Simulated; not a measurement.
input.yaml

```yaml
crystal:
  lattice:
    - [-2.8306161425, 3.0140008168, 1.6165851403]
    - [3.0140008168, -2.8306161425, 1.6165851403]
    - [2.9963106838, 2.9963106838, -1.2807157735]
  atoms:
    - { symbol: Hg, position: [0.0065182304, 0.9934817696, 1.0] }
    - { symbol: Hg, position: [0.7434817696, 0.2565182304, 0.5] }
hamiltonian:
  xc: pbe
  pseudopotentials:
    kind: paw_fr
    paw:
      Hg: "pseudopotentials/Hg.paw"
basis:
  ecutwfc: 420
  fft_grid_basis: typed
kpoints:
  mp_grid: { grid: [11, 11, 7], shift: [0, 0, 0] }
magnetization:
  noncollinear: true
  spin_orbit: true
scf:
  occupations: { method: fermi_dirac, width: 0.1 }
```

Terminal output

```
Engine: dft, x86_64-unknown-linux-gnu
Pseudopotentials: kind: paw_fr
Pseudopotential: Hg, paw_fr, valence charge 20, recommended cutoff 420 eV (normal) 
Functional definition: PBE
  parameter kappa = 0.804
  parameter beta = 0.06672455060314922
  exchange = pbe_x(kappa = kappa, mu = beta*pi^2/3)
  correlation = pbe_c(beta = beta)
non-collinear run that drives no moment, with spin-orbit: no starting moment large enough to seed its density (crystal.atoms[].spin), no starting occupations that ask for one, no magnetisation constraint and no magnetic field, so the semilocal B_xc is pinned to zero
Crystal: 2 atoms, lattice volume = 57.993 Å³
Basis set: ecut = 420 eV, 1123 PW (Γ)
Bands: 48, of which v1, the nominal top of the filled ones, is band 40 counted from 1 (39 counted from 0)
Symmetry: 4 space group operations + 4 with time reversal
Magnetic group: BNS 15.86 (UNI 93), of the structure as read, at distance tolerance 3.9e-5 Å
k-points: 234 of 847
Projection manifold: j_resolved (fully-relativistic pseudo-atomic orbitals)
Non-local potential: Hg, projectors of the file, l = 0: 3, l = 1: 4, l = 2: 4, l = 3: 2
PAW form: soft (Blöchl's): semilocal exchange-correlation on the pseudo side does not see the compensation charge
PAW one-centre angular grid: Hg, 590 points (default); XC on 64 Gauss nodes
Initial density: superposition of atomic densities (chi_scale 0.1, normalization cell)
Initial wavefunctions: pseudopotential atomic-orbital guess
Functional: x = pbe(κ = 0.804, μ = 0.2195149727645171), c = pbe(β = 0.06672455060314922)
SCF iter   1: F=—  HF=-27708.134767 eV  |F-HF|=—  |Δ(HF+E_count)|=         —  Δρ=1.60e-2  dr2=2.01e-1  dr2_m=0.00e0 (ungated)  ethr=3.10e-3  |M|=0.00e0 ∫|m|=0.00e0 μB  |m|>n=0.0e0 m-floor=0.0e0 τ_xc=0.0e0  β_m=0.30  ⟨swp⟩=7.6  Hψ=24548  notcnv=0  defer=28
spin=Noncollinear: Kerker preconditioning applied to the charge; magnetization (m_x, m_y, m_z) channels mix plain (no charge-response kernel on spin).
SCF iter   2: F=—  HF=-27708.112406 eV  |F-HF|=—  |Δ(HF+E_count)|=   2.24e-2  Δρ=1.23e-2  dr2=1.24e-1  dr2_m=0.00e0 (ungated)  ethr=5.02e-4  |M|=0.00e0 ∫|m|=0.00e0 μB  |m|>n=0.0e0 m-floor=0.0e0 τ_xc=0.0e0  β_m=0.65  ⟨swp⟩=1.1  Hψ=6565  notcnv=0  defer=42
SCF iter   3: F=—  HF=-27708.082128 eV  |F-HF|=—  |Δ(HF+E_count)|=   3.03e-2  Δρ=4.36e-3  dr2=7.07e-3  dr2_m=0.00e0 (ungated)  ethr=3.11e-4  |M|=0.00e0 ∫|m|=0.00e0 μB  |m|>n=0.0e0 m-floor=0.0e0 τ_xc=0.0e0  β_m=0.82  ⟨swp⟩=2.0  Hψ=9008  notcnv=0  defer=42
SCF iter   4: F=—  HF=-27708.084867 eV  |F-HF|=—  |Δ(HF+E_count)|=   2.74e-3  Δρ=2.47e-3  dr2=5.40e-3  dr2_m=0.00e0 (ungated)  ethr=1.77e-5  |M|=0.00e0 ∫|m|=0.00e0 μB  |m|>n=0.0e0 m-floor=0.0e0 τ_xc=0.0e0  β_m=0.78  ⟨swp⟩=2.0  Hψ=10733  notcnv=0  defer=338
SCF iter   5: F=—  HF=-27708.084004 eV  |F-HF|=—  |Δ(HF+E_count)|=   8.63e-4  Δρ=1.19e-3  dr2=1.34e-3  dr2_m=0.00e0 (ungated)  ethr=1.35e-5  |M|=0.00e0 ∫|m|=0.00e0 μB  |m|>n=0.0e0 m-floor=0.0e0 τ_xc=0.0e0  β_m=0.89  ⟨swp⟩=2.0  Hψ=8233  notcnv=0  defer=344
SCF iter   6: F=—  HF=-27708.083770 eV  |F-HF|=—  |Δ(HF+E_count)|=   2.34e-4  Δρ=2.47e-4  dr2=6.06e-5  dr2_m=0.00e0 (ungated)  ethr=3.35e-6  |M|=0.00e0 ∫|m|=0.00e0 μB  |m|>n=0.0e0 m-floor=0.0e0 τ_xc=0.0e0  β_m=0.95  ⟨swp⟩=2.0  Hψ=8118  notcnv=0  defer=344
SCF iter   7: F=—  HF=-27708.083776 eV  |F-HF|=—  |Δ(HF+E_count)|=   6.41e-6  Δρ=2.87e-5  dr2=9.15e-7  dr2_m=0.00e0 (ungated)  ethr=1.52e-7  |M|=0.00e0 ∫|m|=0.00e0 μB  |m|>n=0.0e0 m-floor=0.0e0 τ_xc=0.0e0  β_m=0.97  ⟨swp⟩=2.0  Hψ=8265  notcnv=0  defer=346
SCF iter   8: F=-27708.083777 eV  HF=-27708.083776 eV  |F-HF|=1.63e-8  |Δ(HF+E_count)|=   2.08e-7  Δρ=6.64e-6  dr2=4.22e-8  dr2_m=0.00e0 (ungated)  ethr=2.50e-10  |M|=0.00e0 ∫|m|=0.00e0 μB  |m|>n=0.0e0 m-floor=0.0e0 τ_xc=0.0e0  ⟨swp⟩=1.0  Hψ=14819  notcnv=0
SCF 1 converged in 8 iterations: F = -27708.083777 eV  dr2 = 4.22e-8
SCF converged after 8 iterations
Magnetization: |M| = 0.0000 μB,  M = (+0.0000, +0.0000, +0.0000) μB
Absolute magnetization: 0.0000 μB (∫|m|)
  site 0: m = (+0.0000, +0.0000, +0.0000) μB, |m| = 0.0000 μB  (R = 1.28 Å)
  site 1: m = (+0.0000, +0.0000, +0.0000) μB, |m| = 0.0000 μB  (R = 1.28 Å)
Free energy (F): -27708.083777 eV
Harris-Foulkes:  -27708.083776 eV  (|F-HF|=1.63e-8)
Internal energy: -27708.066940 eV  (E = F + TS)
E sigma→0 (E₀):  -27708.075358 eV
Entropy (-TS):   -0.016837 eV (-8.418 meV/atom)
Fermi energy:    11.224256 eV
--- Per-component energies (eV) ---
  E_band       = -921.832510
  E_kinetic    = 1209.009705
  E_local      = -5713.673284  (includes V_loc(G=0)·N_el)
  E_nonlocal   = 114.166591
  E_hartree    = 2432.980215
  E_xc         = -441.343023
  E_vxc        = -525.074663  (∫ρ·V_xc dr)
  E_paw        = -19949.960320  (= ΣΔE_a)
  E_vpaw       = -872.224312  (= ΣTr[D̂ρ^β])
  E_aug_tail   = 0.001766  (compensation charges beyond the density's cutoff)
  E_ewald      = -5359.248591
  E_smearing   = -0.016837  (= −TS)
  E_closure    = 0.000000  (closes the sum)
  Σ components = -27708.083777   (vs F -27708.083777, Δ=0.00e0)
```

Command:

```sh
dft run input.yaml --threads 1 --pin off --max-ram 3584MiB --backend cpu --events-out ev --progress --plain --runs-dir out
```

On 1 thread of Intel(R) Xeon(R) Platinum 8259CL CPU @ 2.50GHz (Skylake/Cascade Lake) (shared host) this took about 78 s of wall time and 78 s of CPU time.
